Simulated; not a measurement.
**Is this Ta2In structure a true minimum?**

Theory: DFT PBE, scalar-relativistic, plane waves, PAW. Plane waves to 420 eV, a k mesh through Γ of 8×8×8 on the computed 6-atom cell and Gaussian smearing (0.10 eV); no spin polarisation.

The cell below (6 atoms, Fd-3m (No. 227)) is relaxed within its symmetry. It is a trial structure, and others of Ta2In can lie lower.

```
Ta In
1.0
     0.00000    3.95069    3.95069
     3.95069    0.00000    3.95069
     3.95069    3.95069    0.00000
Ta In
4 2
Direct
  0.12500 0.12500 0.12500
  0.62500 0.12500 0.12500
  0.12500 0.12500 0.62500
  0.12500 0.62500 0.12500
  0.50000 0.50000 0.50000
  0.75000 0.75000 0.75000
```

For the test it was strained at random by about 1.5 %, the atoms were moved at random (σ = 0.10 Å), and all was relaxed without symmetry on a coarse k mesh with 0.1 eV smearing.

For metals, differences of a few meV/atom aren't resolved. Spin–orbit coupling is left out.

(1) Does it come back?

## Answers

(1) It returns to Fd-3m (No. 227), within 1 meV/atom of the start's energy. No instability shows in this cell, though one random start can't exclude a very soft mode.

Cost: 3 runs of about 7.1 core-minutes in all, on Arm Neoverse V2 (shared hosts).